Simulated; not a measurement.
# CsInMo2O8: reading a single point

```xyz
12
Lattice="5.8489 0.0000 0.0000 -2.9244 5.0653 0.0000 0.0000 0.0000 7.6095" Properties=species:S:1:pos:R:3 pbc="T T T"
O    -0.0003    3.3770    3.8048
O     2.9247    1.6883    3.8048
In    0.0000    0.0000    0.0000
Mo   -0.0003    3.3770    1.8567
Mo    2.9247    1.6883    5.7528
O    -1.5207    4.2548    1.4458
O     0.0000    1.6209    1.4458
O     1.5207    4.2548    1.4458
O     4.4451    0.8104    6.1637
O     1.4037    0.8104    6.1637
O     2.9244    3.4444    6.1637
Cs    0.0000    0.0000    3.8048
```

The numbers come from plane-wave PAW DFT: r2SCAN, no spin polarisation, 500 eV, 5×5×4 Γ-centred k points, fermi-dirac occupations (width 0.0118 eV). Nothing was relaxed.

Question: Where is the largest force?

Answer: The largest is on Mo4 (and as large on other atoms): 6.84 eV/Å, components (0.00, 0.00, 6.84). It makes 103° with the line to a nearest neighbour, O6 at 1.80 Å.

Question: What is the band gap?

Answer: The gap is 2.97 eV, indirect (the least direct gap found is 3.02 eV). A semilocal functional usually gives too small a gap.

Question: Is it stable against the elements?

Answer: -1.93 eV an atom against the elements' usual phases (free molecules for gases, crystals otherwise, with no correction for O₂ or N₂), so it is bound against them; other compounds may still compete. Relaxing would lower it.

Question: What does the stress say?

Answer: The pressure is -7.6 GPa (compression positive), so with the atoms held at these fractions the cell would first shrink; the forces are large, so a full relaxation may end otherwise. The principal stresses -15.4, -3.7, -3.7 GPa differ, so its shape would change too.

Question: What do density and ELF say about some of the short contacts?

Answer: Mo–O at 1.80 Å: least valence density 1.38 e/Å³ and ELF 0.34 there. In–O at 2.17 Å: least valence density 0.47 e/Å³ and ELF 0.13 there. Cs–O at 2.86 Å: least valence density 0.15 e/Å³ and ELF 0.06 there, a closed-shell (ionic or weak) contact. These are pseudo-fields; inside the PAW spheres they differ from the all-electron ones.

Origin: a known structure type with other elements, at an estimated volume, so it need not be a known compound. Caveats: atoms or cell far from equilibrium.

Timing: the run behind this (12 atoms in its input) needed 26 s (wall time) on one thread (processor not recorded). The program was a development build.
